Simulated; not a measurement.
A trial cell of GeIrPt₆, before relaxation:

```
Ge Ir Pt
1.0
     3.95800    0.00000    0.00000
     0.00000    3.95800    0.00000
     0.00000    0.00000    7.91600
Ge Ir Pt
1 1 6
Cartesian
  0.0000 0.0000 0.0000
  0.0000 0.0000 3.9580
  1.9790 1.9790 0.0000
  1.9790 1.9790 3.9580
  0.0000 1.9790 5.9370
  1.9790 0.0000 5.9370
  0.0000 1.9790 1.9790
  1.9790 0.0000 1.9790
```

The calculation used DFT PBE, scalar-relativistic, plane waves, PAW. Cutoff 420 eV, Gaussian smearing, Γ-centred meshes. Cell and atoms relax first on a coarse mesh, the cell is then made exact in the group found at 0.06 to 0.08 Å, and last on a converged mesh; the steps can't lower the symmetry of their start. A test start found moments, so the last steps have collinear spin.

A guess keeps its type if space group and coordination stay and the shape of the cell changes little (axis ratios within about 15 %, angles within 6°); the volume may change.

Problem. Will the relaxed cell still be of the starting type?

Solution. It keeps its type. The symmetry stays P4/mmm (No. 123). The volume per atom stays near 15.5 Å³. The shortest distance goes from 2.80 Å (Ge–Pt, Ir–Pt and Pt–Pt) to 2.78 Å (Ge–Pt and Pt–Pt). The ratio c/a of the conventional cell changes by a factor of 0.98. Counting neighbours within 15 % of an atom's shortest distance, the start has Ge 12, Ir 12, Pt 12 and the end Ge 12, Ir 12, Pt 12.

Energies over the elements count from the elements' standard structures at the same level, with no fitted energy shifts.

Problem. At what energy does it end?

Solution. 0.00 eV/atom. The formation energy is too near zero to say whether this cell lies below the elements.

The last run used collinear spin, an 8×8×4 mesh (in the run's order of axes) for its 8-atom cell and Gaussian smearing of 0.10 eV. The k mesh leaves some 4 meV/atom of noise in the energy of each metallic cell. Spin–orbit coupling, which can matter for Ir and Pt, is left out. Symmetry constrained the relaxation, so the result can be a saddle point. Another cell of the same search, in Fm-3m, lies 90 meV/atom lower, so this cell isn't the stable form at this level.

Wall times with 8 atoms in the input, where recorded: PBE single point, 31 s; PBE cell relaxation (3 runs), 27 s to 8.7 min each. They ran on one thread of Arm Neoverse V1. Launch command: `dft run input.yaml --threads 1 --pin off --max-ram 2560MiB --backend cpu --events-out ev --progress --plain --runs-dir out`. Each time covers all that its run computed. The hosts were shared, so the times are rough. The program was a development build.
